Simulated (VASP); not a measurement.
Crystal: LiAlH4.

```
Li Al H
1.0
     3.32230    0.00000    0.00000
     0.00000    3.32230    0.00000
     0.00000    0.00000    5.77483
Li Al H
1 1 4
Direct
  0.50000 0.50000 0.50000
  0.00000 0.00000 0.00000
  0.00000 0.00000 0.69718
  0.50000 0.00000 0.00000
  0.00000 0.50000 0.00000
  0.00000 0.00000 0.30282
```

The cell was built by a generator and needn't be a form met in nature.

| Item | Value |
| --- | --- |
| Program | VASP 6.6.1 |
| Task | relaxation of cell and atoms |
| Functional | LDA |
| Potentials or basis | VASP PAW LDA potentials, release 64 (Li_sv, Al, H) |
| Cutoff | 600 eV |
| k mesh | 6 × 6 × 4 |
| Occupations | fermi-dirac, width 0.05 eV |
| Spin | no spin polarisation |

At the start: pressure -1.6 GPa; volume 10.62 Å³/atom.

Problem. Where does the relaxation end?

Solution. Over 7 steps the energy falls by 2.4 meV/atom and the volume is 10.14 Å³/atom (-4.5 %); space group P4/mmm (No. 123, to 0.05 Å).

Step by step:
| step | energy change (eV) | largest force (eV/Å) | pressure (GPa) | volume (Å³) |
| --- | --- | --- | --- | --- |
| 1 | 0.0000 | 0.0257 | -1.56 | 63.74 |
| 2 | -0.0076 | 0.0658 | -0.94 | 62.79 |
| 3 | -0.0120 | 0.1252 | 0.02 | 61.44 |
| 4 | -0.0135 | 0.0626 | -0.02 | 61.29 |
| 5 | -0.0139 | 0.0027 | -0.06 | 61.15 |
| 6 | -0.0143 | 0.0016 | -0.03 | 61.05 |
| 7 | -0.0146 | 0.0004 | 0.05 | 60.86 |

Final structure:
```
Li Al H
1.0
     3.27611    0.00000    0.00000
     0.00000    3.27611    0.00000
     0.00000    0.00000    5.66995
Li Al H
1 1 4
Direct
  0.50000 0.50000 0.50000
  0.00000 0.00000 0.00000
  0.00000 0.00000 0.69258
  0.50000 0.00000 0.00000
  0.00000 0.50000 0.00000
  0.00000 0.00000 0.30742
```

Caveat: the cutoff is under 1.25 times the usual one of these potentials, so pressure, stress and relaxed cells hold a basis-set (Pulay) error.

Cost: the LDA cell relaxation behind this (6 atoms in its input) took 40 s of wall time on one MPI rank of Intel Xeon Platinum 8488C (Sapphire Rapids). The command was `mpirun -np 1 vasp_std > vasp.out`. The host was shared, so the time is rough.
